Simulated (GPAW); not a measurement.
The system is NiO.

```
Ni O
1.0
     2.78306    0.00000    0.00000
    -1.39153    2.41020    0.00000
     0.00000    0.00000    2.71613
Ni O
1 1
Direct
  0.00000 0.00000 0.00000
  0.66667 0.33333 0.50000
```

Measurements of this composition are mostly on another form, of space group No. 225.

Base run:

| Property | Result |
| --- | --- |
| Program | GPAW 26.7.0 |
| Functional | r2SCAN |
| Potentials or basis | GPAW PAW data sets (gpaw-data 1.2.1) |
| Cutoff | 800 eV |
| Basis | pw |
| k mesh | 8 × 8 × 7 |
| Occupations | gaussian, width 0.05 eV |
| Spin | collinear spin, ferromagnetic start |
| Starting moments | [1.0, 0.0] μB |
| Hubbard terms | Ni d U = 3 eV |

Its results: pressure 8.9 GPa; site moments Ni +1.74; O +0.20 μB.

The run is repeated on the same cell with these changes: moments at the start from [1.0, 0.0] to [3.0, 0.0]; fixed moment from none to 3 μB. What comes out?

Pressure 30.8 GPa; site moments Ni +2.16; O +0.49 μB.

Caveats: the stock nickel data set gives pressures a few GPa off other programs; the PAW data sets were made with another functional, which shifts forces and pressure a little; a cell with one magnetic atom can't hold antiferromagnetic order, which such compounds often take; the pressure on the cell as given is tens of GPa (some runs); the total moment is fixed, so each spin has its own Fermi level (some runs).

Of two timed runs behind this (r2SCAN+U single point; inputs of 2 atoms), the shorter took 2 min of wall time and the longer 2.1 min, on one thread of Arm Neoverse V1. The hosts were shared, so the times are rough.
